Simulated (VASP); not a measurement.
HfTeS: single point with PBE+D3(BJ)

HfTeS, a slab with vacuum:

```
Hf S Te
1.0
     3.86626    0.00000    0.00000
    -1.93313    3.18884    0.00000
     0.00000    0.00000   32.00000
Hf S Te
1 1 1
Direct
  0.99644 0.99287 0.50635
  0.33517 0.67034 0.54902
  0.33506 0.67013 0.44463
```

The cell was built by a generator and needn't be a form met in nature.

The cell isn't the ideal one: strain along x +0.050, atoms relaxed.

* Program: VASP 6.6.1
* Task: single point
* Functional: PBE
* Dispersion: D3(BJ)
* Potentials or basis: VASP PAW PBE potentials, release 64 (Hf_pv, S, Te)
* Cutoff: 520 eV
* k mesh: 12 × 12 × 1
* Occupations: gaussian, width 0.01 eV
* Spin: no spin polarisation

```json
{"Largest force": "0.046 eV/Å", "Band gap on the k mesh": "0.12 eV, indirect (least direct gap 0.68 eV)", "Dispersion energy per atom": "-0.260 eV"}
```

Forces in eV/Å, atoms in the order of the input:
```
Hf   0.000 -0.001  0.036
S    0.000 -0.001 -0.046
Te   0.000  0.002  0.010
```

Levels at points of the mesh, in eV from the valence-band top:
| k point | band 7 | band 8 | band 9 | band 10 | band 11 | band 12 | band 13 | band 14 | band 15 | band 16 |
| --- | --- | --- | --- | --- | --- | --- | --- | --- | --- | --- |
| (0.00, 0.00, 0.00) | -3.18 | -2.93 | -1.41 | -0.38 | 0.00 | 1.83 | 2.97 | 3.06 | 3.12 | 3.16 |
| (0.50, 0.00, 0.00) | -3.71 | -3.44 | -2.99 | -1.06 | -0.56 | 0.12 | 2.82 | 3.27 | 3.36 | 4.59 |
| (0.00, 0.50, 0.00) | -3.75 | -3.42 | -3.30 | -1.02 | -0.90 | 0.24 | 3.15 | 3.16 | 3.26 | 4.45 |

Run time: 9.5 min on 1 thread of Intel(R) Xeon(R) Platinum 8488C (Sapphire Rapids), on a shared host, peak memory 0.72 GiB.

Caveat: spin-orbit coupling is left out, which moves the levels of the heavy elements.
